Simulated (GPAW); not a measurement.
Crystal: CuO.

```xyz
4
Lattice="3.4221 0.0000 0.0000 0.0000 3.4221 0.0000 0.0000 0.0000 4.2605" Properties=species:S:1:pos:R:3 pbc="T T T"
Cu    0.0000    1.7110    0.0000
Cu    1.7110    0.0000    2.1302
O     0.0000    0.0000    1.0651
O     0.0000    0.0000    3.1953
```

Measurements of this composition are mostly on another form, of space group No. 15.

Program: GPAW 26.7.0. Alike in all runs: no spin polarisation; cell as given; k mesh 6 × 6 × 5; cutoff (eV) 800; smearing fermi-dirac 0.05 eV.

Order these runs on this cell by their pressure, lowest first.
A. level LDA; potentials or basis the program's PAW data sets (release 1.2.1) made for this functional, pw; band path GXMGZRAZ,XR,MA; band points 80
B. level BLYP; potentials or basis PAW data sets generated in the run's folder for this functional, pw; eigensolver davidson; band path GXMGZRAZ,XR,MA; band points 80
C. level SCAN; potentials or basis GPAW PAW data sets (gpaw-data 1.2.1), pw; band path GXMGZRAZ,XR,MA; band points 80
D. level r2SCAN+U; potentials or basis GPAW PAW data sets (gpaw-data 1.2.1), pw; U Cu d U = 5 eV

A (-13.2 GPa), C (-7.6 GPa), D (-5.7 GPa), B (2.1 GPa).

Caveats: with this Cu data set, volumes or pressures lay over 1.5 % or 2 GPa off other programs in two to four cells of ten; the run has no spin polarisation; the PAW data sets were made with another functional, which shifts forces and pressure a little (some runs); U without spin polarisation on a metal has little footing (some runs).

Not every run made on this cell is shown here.

Wall-clock times with 4 atoms in the input: BLYP band structure, 3.7 min; LDA band structure, 4.1 min; r2SCAN+U single point, 4.7 min; SCAN band structure, 10 min. They ran on one thread of Arm Neoverse V1 or Intel Xeon Platinum 8259CL (Skylake/Cascade Lake). The times give a sense of scale, and aren't a controlled comparison. The hosts were shared with other jobs, which can slow a run.
